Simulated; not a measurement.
# Monolayer TiO2 (1H type, a generated structure): simulated STM, part 2 of 2

The task: relax monolayer TiO2 (1H type, a generated structure) and compute the vacuum tail of its states by energy, as an STM tip samples it.

DFT PBE+D3(BJ), scalar-relativistic, plane waves, PAW. Earlier steps stand in the parts before.

## 4. Relaxing the atoms

File input.yaml:

```yaml
crystal:
  lattice:
    - [2.8711813231, 0.0, 0.0]
    - [-1.4355906616, 2.4865159647, 0.0]
    - [0.0, 0.0, 20.2543197124]
  atoms:
    - { symbol: Ti, position: [0.0, 0.0, 0.500000001] }
    - { symbol: O, position: [0.3333333333, 0.6666666667, 0.5556503438] }
    - { symbol: O, position: [0.3333333333, 0.6666666667, 0.4443496562] }
basis:
  ecutwfc: 420.0
  fft_grid_basis: typed
kpoints:
  mp_grid: { grid: [12, 12, 1] }
hamiltonian:
  xc: pbe
  dispersion: d3bj
scf:
  occupations: { method: gaussian, width: 0.05 }
output:
  forces: true
  eigenvalues: true
efield:
  axis: 3
  dipole_correction: true
  ramp_width: 0.04
relax:
  adjacent_minimum: "off"
  f_tol: 0.04
  max_steps: 40
```

On the command line:

```sh
$ dft run input.yaml --threads 1 --pin off --max-ram 2211MiB --backend cpu --events-out ev --progress --plain --runs-dir out
```

What it wrote:

```text
Warning: RAYON_NUM_THREADS=1 ignored (pool sized by the plan → 1); use --threads N
Engine: dft, x86_64-unknown-linux-gnu
Pseudopotentials: kind: paw
Pseudopotential: Ti, paw, valence charge 12, recommended cutoff 420 eV (normal), Ti.paw
Pseudopotential: O, paw, valence charge 6, recommended cutoff 420 eV (normal), O.paw
Functional definition: PBE
  parameter kappa = 0.804
  parameter beta = 0.06672455060314922
  exchange = pbe_x(kappa = kappa, mu = beta*pi^2/3)
  correlation = pbe_c(beta = beta)
Crystal: 3 atoms, lattice volume = 144.600 Å³
Basis set: ecut = 420 eV, 2827 PW (Γ), exchange–correlation on 40×40×288 points (8 copies of the dense FFT grid, shifted against one another)
Bands: 16, of which v1, the nominal top of the filled ones, is band 12 counted from 1 (11 counted from 0)
Symmetry: 6 space group operations
k-points: 19 of 144 (time reversal used)
Non-local potential: Ti, projectors of the file, l = 0: 3, l = 1: 2, l = 2: 3, l = 3: 1
Non-local potential: O, projectors of the file, l = 0: 2, l = 1: 2, l = 2: 1
PAW form: soft (Blöchl's): semilocal exchange-correlation on the pseudo side does not see the compensation charge
PAW one-centre angular grid: Ti, 590 points (default); XC on 64 Gauss nodes
PAW one-centre angular grid: O, 110 points (default); XC on 64 Gauss nodes
Initial density: superposition of atomic densities (neutral atoms: chi_scale 0, normalization atom), corrected by the library's trained network
Initial wavefunctions: pseudopotential atomic-orbital guess
Functional: x = pbe(κ = 0.804, μ = 0.2195149727645171), c = pbe(β = 0.06672455060314922)
SCF iter   1: F=—  HF=-3637.397984 eV  |F-HF|=—  |Δ(HF+E_count)|=         —  Δρ=7.02e-3  dr2=4.09e-2  ethr=1.77e-3  p=0.000 e·Å  D=1.72e-8 V/Å  ΔV_dip=-0.00 eV  dr2_dipole=9.74e-8  V_vac-E_F(+/−)=7.26/7.26 eV  ⟨swp⟩=8.2  Hψ=1895  notcnv=0
efield: sawtooth ramp at fractional position 0.9800 (placed from the atoms, in the widest stretch of the axis that holds none; the zero of the levels goes with the place), width 0.0400; the density the first Hamiltonian is built on has a dipole p = 0.000 e·Å; the dipole correction subtracts the counter field D = 1.72e-8 V/Å, which shifts the + side's vacuum level by -0.00 eV against the − side's; the planar-averaged density in the ramp window peaks in size at 4.1e-6 e/Å³
preconditioner: auto → none  [insulator: Δε(μ)=1.356 eV  Ē_g=9.754 eV  σ=0.050 eV  W_gap=1.00  n_scr=12 (ndim 8)  ℏωp=12.4 eV  f_vac=0.753  D(μ)=0.00/eV (n_scr^D=0)  ε∞_Penn≈2.6]
SCF iter   2: F=—  HF=-3637.392510 eV  |F-HF|=—  |Δ(HF+E_count)|=   5.47e-3  Δρ=5.80e-3  dr2=4.59e-2  ethr=1.70e-4  p=0.000 e·Å  D=2.47e-4 V/Å  ΔV_dip=-0.01 eV  dr2_dipole=2.89e-6  V_vac-E_F(+/−)=7.76/7.76 eV  ⟨swp⟩=2.8  Hψ=671  notcnv=0
SCF iter   3: F=—  HF=-3637.394190 eV  |F-HF|=—  |Δ(HF+E_count)|=   1.68e-3  Δρ=5.70e-3  dr2=5.73e-2  ethr=1.70e-4  p=-0.001 e·Å  D=-6.61e-4 V/Å  ΔV_dip=0.01 eV  dr2_dipole=1.72e-5  V_vac-E_F(+/−)=7.73/7.72 eV  ⟨swp⟩=2.4  Hψ=535  notcnv=0
SCF iter   4: F=—  HF=-3637.385805 eV  |F-HF|=—  |Δ(HF+E_count)|=   8.39e-3  Δρ=1.20e-3  dr2=8.22e-4  ethr=1.70e-4  p=0.000 e·Å  D=5.83e-4 V/Å  ΔV_dip=-0.01 eV  dr2_dipole=1.66e-5  V_vac-E_F(+/−)=7.84/7.85 eV  ⟨swp⟩=2.1  Hψ=459  notcnv=0
SCF iter   5: F=—  HF=-3637.386073 eV  |F-HF|=—  |Δ(HF+E_count)|=   2.68e-4  Δρ=9.13e-4  dr2=2.75e-3  ethr=3.43e-6  p=-0.002 e·Å  D=-2.82e-3 V/Å  ΔV_dip=0.06 eV  dr2_dipole=3.53e-4  V_vac-E_F(+/−)=7.97/7.91 eV  ⟨swp⟩=3.4  Hψ=547  notcnv=0
SCF iter   6: F=—  HF=-3637.385802 eV  |F-HF|=—  |Δ(HF+E_count)|=   2.71e-4  Δρ=1.91e-4  dr2=2.87e-5  ethr=3.43e-6  p=0.000 e·Å  D=2.41e-4 V/Å  ΔV_dip=-0.00 eV  dr2_dipole=1.78e-6  V_vac-E_F(+/−)=7.94/7.94 eV  ⟨swp⟩=2.0  Hψ=375  notcnv=0
SCF iter   7: F=-3637.385821 eV  HF=-3637.385821 eV  |F-HF|=2.69e-7  |Δ(HF+E_count)|=   1.92e-5  Δρ=4.47e-5  dr2=2.03e-6  ethr=1.20e-7  p=-0.000 e·Å  D=-7.82e-6 V/Å  ΔV_dip=0.00 eV  dr2_dipole=7.90e-8  V_vac-E_F(+/−)=7.94/7.94 eV  ⟨swp⟩=8.0  Hψ=1558  notcnv=0
SCF 1 converged in 7 iterations: F = -3637.385821 eV  dr2 = 2.03e-6
relax step   1: F+E_penalty+E_count = -3637.38582095 eV  Δ(F+E_penalty+E_count) = +0.000e0 eV  max|allowed force component| = 4.945e-4 eV/Å  Δτ_max = 0.0000 Å  (7 SCF iters, dr2 threshold 4.00e-5 eV, accepted)
Initial density: handed on by an earlier stage of this run
Initial wavefunctions: those handed on with the density
iter 1 solved again at ethr=8.46e-9 eV; its pass at ethr=3.10e-3 eV (dr2=2.03e-6 eV) is discarded
SCF iter   1: F=—  HF=-3637.385904 eV  |F-HF|=—  |Δ(HF+E_count)|=         —  Δρ=4.45e-5  dr2=2.03e-6  ethr=8.46e-9  p=-0.000 e·Å  D=-7.82e-6 V/Å  ΔV_dip=0.00 eV  dr2_dipole=7.92e-8  V_vac-E_F(+/−)=7.94/7.94 eV  ⟨swp⟩=1.0  Hψ=1064  notcnv=0
efield: sawtooth ramp at fractional position 0.9800 (handed on by an earlier solve), width 0.0400; the density the first Hamiltonian is built on has a dipole p = -0.000 e·Å; the dipole correction subtracts the counter field D = -7.82e-6 V/Å, which shifts the + side's vacuum level by +0.00 eV against the − side's; the planar-averaged density in the ramp window peaks in size at 3.0e-6 e/Å³
preconditioner: auto → none  [insulator: Δε(μ)=1.241 eV  Ē_g=9.713 eV  σ=0.050 eV  W_gap=1.00  n_scr=12 (ndim 8)  ℏωp=12.4 eV  f_vac=0.748  D(μ)=0.00/eV (n_scr^D=0)  ε∞_Penn≈2.6]
SCF iter   2: F=—  HF=-3637.385824 eV  |F-HF|=—  |Δ(HF+E_count)|=   8.03e-5  Δρ=7.74e-5  dr2=2.03e-5  ethr=8.45e-9  p=-0.000 e·Å  D=-2.30e-4 V/Å  ΔV_dip=0.00 eV  dr2_dipole=2.56e-6  V_vac-E_F(+/−)=7.95/7.94 eV  ⟨swp⟩=2.0  Hψ=446  notcnv=0
SCF iter   3: F=—  HF=-3637.385822 eV  |F-HF|=—  |Δ(HF+E_count)|=   1.77e-6  Δρ=2.94e-5  dr2=2.34e-6  ethr=8.45e-9  p=0.000 e·Å  D=8.95e-5 V/Å  ΔV_dip=-0.00 eV  dr2_dipole=2.95e-7  V_vac-E_F(+/−)=7.95/7.95 eV  ⟨swp⟩=2.2  Hψ=441  notcnv=0
SCF iter   4: F=—  HF=-3637.385822 eV  |F-HF|=—  |Δ(HF+E_count)|=   2.95e-7  Δρ=1.52e-5  dr2=4.06e-7  ethr=8.45e-9  p=0.000 e·Å  D=1.00e-5 V/Å  ΔV_dip=-0.00 eV  dr2_dipole=1.17e-9  V_vac-E_F(+/−)=7.95/7.95 eV  ⟨swp⟩=2.0  Hψ=371  notcnv=0
SCF iter   5: F=-3637.385822 eV  HF=-3637.385822 eV  |F-HF|=6.15e-8  |Δ(HF+E_count)|=   8.59e-8  Δρ=3.85e-6  dr2=1.20e-8  ethr=4.17e-10  p=0.000 e·Å  D=9.66e-6 V/Å  ΔV_dip=-0.00 eV  dr2_dipole=2.58e-10  V_vac-E_F(+/−)=7.95/7.95 eV  ⟨swp⟩=4.7  Hψ=1489  notcnv=0
SCF 2 converged in 5 iterations: F = -3637.385822 eV  dr2 = 1.20e-8
relax step   2: F+E_penalty+E_count = -3637.38582227 eV  Δ(F+E_penalty+E_count) = -1.315e-6 eV  max|allowed force component| = 9.973e-4 eV/Å  Δτ_max = 0.0000 Å  (5 SCF iters, accepted)
SCF converged after 5 iterations
Free energy (F): -3637.385822 eV
Harris-Foulkes:  -3637.385822 eV  (|F-HF|=6.15e-8)
Internal energy: -3637.385822 eV  (E = F + TS)
E sigma→0 (E₀):  -3637.385822 eV
Fermi energy:    -4.180630 eV
Dipole field:    D = -0.000016 V/Å  (p = -0.000013 e·Å, saw-weighted, corrected)
Work function:   Φ+ = 7.9464 eV   Φ− = 7.9461 eV
Levels:          The Fermi level and band energies are counted from a zero that moves with the ramp; work functions are not
--- Per-component energies (eV) ---
  E_band       = -522.482038
  E_kinetic    = 622.233172
  E_local      = -18957.295141  (includes V_loc(G=0)·N_el)
  E_nonlocal   = 99.777891
  E_hartree    = 9131.271323
  E_xc         = -245.870927
  E_vxc        = -311.316421  (∫ρ·V_xc dr)
  E_paw        = -1361.113678  (= ΣΔE_a)
  E_vpaw       = -238.425490  (= ΣTr[D̂ρ^β])
  E_aug_tail   = 0.004988  (compensation charges beyond the density's cutoff)
  E_efield     = 0.000000  (sawtooth field / dipole correction)
  E_vefield    = 0.000000  (∫n·V_field dr)
  E_ewald      = 7074.037192
  E_disp       = -0.430643  (pairwise vdW)
  E_smearing   = -0.000000  (= −TS)
  E_closure    = 0.000000  (closes the sum)
  Σ components = -3637.385822   (vs F -3637.385822, Δ=0.00e0)
--- Forces (eV/Å), atoms counted from 1 ---
  atom   1  Ti     0.00000000     0.00000000    -0.00008441
  atom   2  O      0.00000000     0.00000000    -0.00090563
  atom   3  O      0.00000000     0.00000000     0.00100097
  max |Σ_I F_I| component: 1.09e-5 eV/Å
--- Band table (eV; the first three rows and the last of 19) ---
  k-point 0: bands = ["-61.4746", "-37.6761", "-37.4488", "-37.4488", "-22.7297", "-20.9043", "-9.2557", "-7.6773", "-7.6773", "-6.3452", "-6.3452", "-5.0414", "-1.6230", "-0.5253", "-0.5253", "-0.5025"]
  k-point 1: bands = ["-61.4674", "-37.6638", "-37.5011", "-37.4589", "-22.6532", "-20.9132", "-9.1671", "-7.8352", "-7.5908", "-6.5229", "-6.4517", "-4.9497", "-1.8517", "-0.5829", "-0.5345", "-0.4202"]
  k-point 2: bands = ["-61.4477", "-37.6418", "-37.6302", "-37.4864", "-22.4465", "-20.9374", "-8.9905", "-8.1298", "-7.3520", "-6.9104", "-6.7211", "-4.8402", "-2.3808", "-0.6150", "-0.6126", "-0.2866"]
  k-point 18: bands = ["-61.3525", "-38.0404", "-37.8665", "-37.4669", "-21.4973", "-21.0320", "-9.2439", "-7.9131", "-7.9046", "-7.7887", "-6.4959", "-5.2146", "-3.4027", "-1.7674", "0.1869", "0.2512"]
--- Relaxed structure (2 steps of the walk, 2 accepted, 0 SCFs on fresh bases) ---
  F+E_penalty+E_count = -3637.38582227 eV   max|allowed force component| = 9.973e-4 eV/Å
  atoms:
    - { symbol: Ti, position: [3.0814879110195774e-33, -2.8783559898885975e-17, 0.500000001] }
    - { symbol: O, position: [0.3333333333333332, 0.6666666666666666, 0.5556503438] }
    - { symbol: O, position: [0.3333333333333332, 0.6666666666666666, 0.44434965619999994] }
```

Wall time 9.6 s (1 thread of Intel Xeon Platinum 8259CL at 2.50GHz (Skylake/Cascade Lake), shared host); peak memory 0.42 GiB.

Relaxation path:

| step | energy from step 1 (eV/cell) | largest force component (eV/Å) |
| --- | --- | --- |
| 1 | 0.0000 | 0.0005 |
| 2 | 0.0000 | 0.0010 |

Step 1 is the start.

This gives gap on the mesh 1.24 eV.

## 5. Densities by energy window

The windows are in eV from the zero of bias; a denser mesh resolves them.

Edit input.yaml of step 4 so:

```diff
@@ -13,3 +13,3 @@
 kpoints:
-  mp_grid: { grid: [12, 12, 1] }
+  mp_grid: { grid: [33, 33, 1] }
 hamiltonian:
@@ -22,2 +22,16 @@
   eigenvalues: true
+  band_densities:
+    - { e_range: [-2.6, -1.8] }
+    - { e_range: [-1.8, -1.2] }
+    - { e_range: [-1.2, -0.85] }
+    - { e_range: [-0.85, 0.0] }
+    - { e_range: [0.0, 0.85] }
+    - { e_range: [0.85, 1.2] }
+    - { e_range: [1.2, 1.8] }
+    - { e_range: [1.8, 2.4] }
+  band_residual_tolerance: 1.0e-05
+  write_potential: true
+  elf: true
+  write_density: true
+  volumetric_format: npy
 efield:
@@ -26,5 +40,7 @@
   ramp_width: 0.04
-relax:
-  adjacent_minimum: "off"
-  f_tol: 0.04
-  max_steps: 40
+checkpoint:
+  read: start.run
+  write: ck
+  compress: false
+  write_wavefunctions: false
+  write_every: 100000
```

On the command line:

```sh
$ dft run input.yaml --threads 1 --pin off --max-ram 2211MiB --backend cpu --events-out ev --progress --plain --runs-dir out
```

What it wrote, cut to the lines that bear on the results:

```text
Warning: RAYON_NUM_THREADS=1 ignored (pool sized by the plan → 1); use --threads N
[...]
[... 4 set-up lines as earlier in the session ...]
[...]
Crystal: 3 atoms, lattice volume = 144.600 Å³
Basis set: ecut = 420 eV, 2827 PW (Γ), exchange–correlation on 40×40×288 points (8 copies of the dense FFT grid, shifted against one another)
Bands: 16, of which v1, the nominal top of the filled ones, is band 12 counted from 1 (11 counted from 0)
[... 1 set-up line as earlier in the session ...]
k-points: 108 of 1089 (time reversal used)
[...]
SCF iter   1: F=—  HF=-3637.385885 eV  |F-HF|=—  |Δ(HF+E_count)|=         —  Δρ=4.18e-6  dr2=1.22e-8  ethr=2.08e-7  p=0.000 e·Å  D=9.66e-6 V/Å  ΔV_dip=-0.00 eV  dr2_dipole=2.54e-10  V_vac-E_F(+/−)=7.94/7.94 eV  ⟨swp⟩=4.1  Hψ=16461  notcnv=0
[...]
WARN: The output density's exchange-correlation potential varies sharply where the density is thin. Do not read a vacuum level from v_tot or v_xc, or from such a field of the output density. On a cell that repeats whose density bears no net charge and no dipole along the vacuum's axis use [...]
  atom   1  Ti     0.00000000     0.00000000     0.00004256
  atom   2  O      0.00000000     0.00000000    -0.00098839
  atom   3  O     -0.00000000     0.00000000     0.00092770
[...]
--- Band table (eV; the first three rows and the last of 108) ---
  k-point 0: bands = ["-61.4745", "-37.6759", "-37.4487", "-37.4487", "-22.7297", "-20.9044", "-9.2557", "-7.6773", "-7.6773", "-6.3453", "-6.3453", "-5.0415", "-1.6229", "-0.5252", "-0.5252", "-0.5025"]
[...]
--- Band densities, each state counted as filled ---
  window                                       electrons  max residual (eV)  cut levels
  e_range: [-2.6, -1.8]                         1.340680             3.5e-9           0
  e_range: [-1.8, -1.2]                         0.000000                  -           0
  e_range: [-1.2, -0.85]                        0.380165             3.5e-9           0
  e_range: [-0.85, 0]                           1.619835             3.5e-9           0
  e_range: [0, 0.85]                            0.797062             3.5e-6           0
  e_range: [0.85, 1.2]                          0.738292             3.5e-6           0
  e_range: [1.2, 1.8]                           0.264463             3.4e-6           0
  e_range: [1.8, 2.4]                           0.165289             2.2e-6           0
```

Run time: 27 s. Hardware: 1 thread of Intel Xeon Platinum 8259CL at 2.50GHz (Skylake/Cascade Lake), shared host; peak memory 0.56 GiB.

Read from this run: gap on the mesh 1.22 eV.

band_densities.tsv:

```
# window	n_electrons	max_residual_ev	n_cut_levels
# fermi_ev = -4.176269
# range_zeros_ev = -4.176269
# range_zeros_ev: from where a range's energies are measured, in spin up and in spin down where the run solves two channels
e_range_-2.6_-1.8	1.340680	3.498e-9	0
e_range_-1.8_-1.2	0.000000	-	0
e_range_-1.2_-0.85	0.380165	3.539e-9	0
e_range_-0.85_0	1.619835	3.528e-9	0
e_range_0_0.85	0.797062	3.523e-6	0
e_range_0.85_1.2	0.738292	3.531e-6	0
e_range_1.2_1.8	0.264463	3.357e-6	0
e_range_1.8_2.4	0.165289	2.165e-6	0
```

## 6. STM images

Simulated STM (Tersoff–Hamann, s-wave tip, no tip–sample forces). Zero bias lies in the gap, 0.61 eV above the top filled level.

Images at several biases, each described by its contrast.

```
   bias  set point (e/Å³)  corrugation                               brightest over
−1.20 V        1.4 × 10⁻⁴        39 pm                                  top O atoms
−0.85 V        1.2 × 10⁻⁴        35 pm                                  top O atoms
+0.85 V        2.9 × 10⁻⁶        15 pm  Ti atoms about 1.1 Å below slab's top atoms
+1.20 V        8.2 × 10⁻⁶         7 pm                                  top O atoms
+1.80 V        9.8 × 10⁻⁶        14 pm                                  top O atoms
+2.40 V        1.7 × 10⁻⁵        20 pm                                  top O atoms
```

The slab has a gap of 1.22 eV on its k-mesh, so no current flows between −0.61 V and +0.61 V.

Constant-current image at a set point of 1.2 × 10⁻⁴ e/Å³, bias −0.85 V (filled states), over one surface cell. Columns run along a, rows up along b; exposed atoms at O (0.33, 0.67), Ti (1.00, 1.00).

Values in pm, 14 rows by 14 columns:
```
 1.70  5.71 11.48 17.21 21.88 25.09 26.71 26.71 25.09 21.88 17.21 11.48  5.71  1.70
 5.95 11.48 17.74 23.21 27.27 29.76 30.60 29.76 27.27 23.21 17.74 11.48  5.95  3.55
11.00 17.21 23.21 28.00 31.32 33.00 33.00 31.32 28.00 23.21 17.21 11.00  6.68  6.68
15.67 21.88 27.27 31.32 33.80 34.63 33.80 31.32 27.27 21.88 15.67 10.18  7.87 10.18
19.30 25.09 29.76 33.00 34.63 34.63 33.00 29.76 25.09 19.30 13.36  9.29  9.29 13.36
21.57 26.71 30.60 33.00 33.80 33.00 30.60 26.71 21.57 15.73 10.66  8.57 10.66 15.73
22.33 26.71 29.76 31.32 31.32 29.76 26.71 22.33 16.98 11.65  8.13  8.13 11.65 16.98
21.57 25.09 27.27 28.00 27.27 25.09 21.57 16.98 12.01  7.94  6.26  7.94 12.01 16.98
19.30 21.88 23.21 23.21 21.88 19.30 15.73 11.65  7.94  5.59  5.59  7.94 11.65 15.73
15.67 17.21 17.74 17.21 15.67 13.36 10.66  8.13  6.26  5.59  6.26  8.13 10.66 13.36
11.00 11.48 11.48 11.00 10.18  9.29  8.57  8.13  7.94  7.94  8.13  8.57  9.29 10.18
 5.95  5.71  5.95  6.68  7.87  9.29 10.66 11.65 12.01 11.65 10.66  9.29  7.87  6.68
 1.70  1.70  3.55  6.68 10.18 13.36 15.73 16.98 16.98 15.73 13.36 10.18  6.68  3.55
 0.00  1.70  5.95 11.00 15.67 19.30 21.57 22.33 21.57 19.30 15.67 11.00  5.95  1.70
```

The brightest spots lie over the top O atoms; the darkest points are over the Ti atoms about 1.1 Å below the slab's top atoms. The corrugation is 35 pm at a mean tip height of 2.5 Å.

Constant-current image at a set point of 2.9 × 10⁻⁶ e/Å³, bias +0.85 V (empty states), over one surface cell. Columns run along a, rows up along b; exposed atoms at O (0.33, 0.67), Ti (1.00, 1.00).

Values in pm, 14 rows by 14 columns:
```
14.65 13.66 11.77  9.20  6.35  3.81  2.29  2.29  3.81  6.35  9.20 11.77 13.66 14.65
13.22 11.77  9.52  6.80  4.11  2.10  1.35  2.10  4.11  6.80  9.52 11.77 13.22 13.73
11.01  9.20  6.80  4.23  2.03  0.74  0.74  2.03  4.23  6.80  9.20 11.01 11.97 11.97
 8.29  6.35  4.11  2.03  0.54  0.00  0.54  2.03  4.11  6.35  8.29  9.59 10.05  9.59
 5.54  3.81  2.10  0.74  0.00  0.00  0.74  2.10  3.81  5.54  6.93  7.71  7.71  6.93
 3.43  2.29  1.35  0.74  0.54  0.74  1.35  2.29  3.43  4.55  5.37  5.67  5.37  4.55
 2.63  2.29  2.10  2.03  2.03  2.10  2.29  2.63  3.11  3.59  3.91  3.91  3.59  3.11
 3.43  3.81  4.11  4.23  4.11  3.81  3.43  3.11  2.92  2.87  2.87  2.87  2.92  3.11
 5.54  6.35  6.80  6.80  6.35  5.54  4.55  3.59  2.87  2.49  2.49  2.87  3.59  4.55
 8.29  9.20  9.52  9.20  8.29  6.93  5.37  3.91  2.87  2.49  2.87  3.91  5.37  6.93
11.01 11.77 11.77 11.01  9.59  7.71  5.67  3.91  2.87  2.87  3.91  5.67  7.71  9.59
13.22 13.66 13.22 11.97 10.05  7.71  5.37  3.59  2.92  3.59  5.37  7.71 10.05 11.97
14.65 14.65 13.73 11.97  9.59  6.93  4.55  3.11  3.11  4.55  6.93  9.59 11.97 13.73
15.13 14.65 13.22 11.01  8.29  5.54  3.43  2.63  3.43  5.54  8.29 11.01 13.22 14.65
```

The brightest spots lie over the Ti atoms about 1.1 Å below the slab's top atoms; the darkest points are over the top O atoms. The corrugation is 15 pm at a mean tip height of 2.5 Å.

## 7. More from the same densities

Decay of the current with height.

Near 4 Å the plane average falls as exp(−3.21 z/Å), a factor of 25 per ångström, which gives an apparent barrier of 9.8 eV (0.952 eV Å² times the slope squared). The vacuum level lies 7.94 eV above zero bias.

Shares of each window's states by atomic plane (%), top plane first:

```csv
window (eV),states,1 O,2 Ti,3 O
-2.6 to -1.8,1.34,41,17,41
-1.2 to -0.85,0.38,40,20,40
-0.85 to +0,1.62,42,16,42
+0 to +0.85,0.80,12,75,12
+0.85 to +1.2,0.74,17,66,17
+1.2 to +1.8,0.26,20,61,20
+1.8 to +2.4,0.17,21,57,21
```

## 8. Outcome

The summary covers parts 1 to 2.

```
                             quantity    value
vacuum level over zero bias, top face  7.94 eV
          gap of the slab on its mesh  1.22 eV
 corrugation at −0.85 V, tip 2.5 Å up    35 pm
 corrugation at +0.85 V, tip 2.5 Å up    15 pm
```

In words: At −0.85 V the brightest spots lie over the top O atoms; the darkest points are over the Ti atoms about 1.1 Å below the slab's top atoms. At +0.85 V the brightest spots lie over the Ti atoms about 1.1 Å below the slab's top atoms; the darkest points are over the top O atoms. A real tip's own states and forces would change the contrast.

The gaps are Kohn-Sham values of a semilocal functional, not quasiparticle or optical gaps. Such gaps usually fall short of the measured ones.
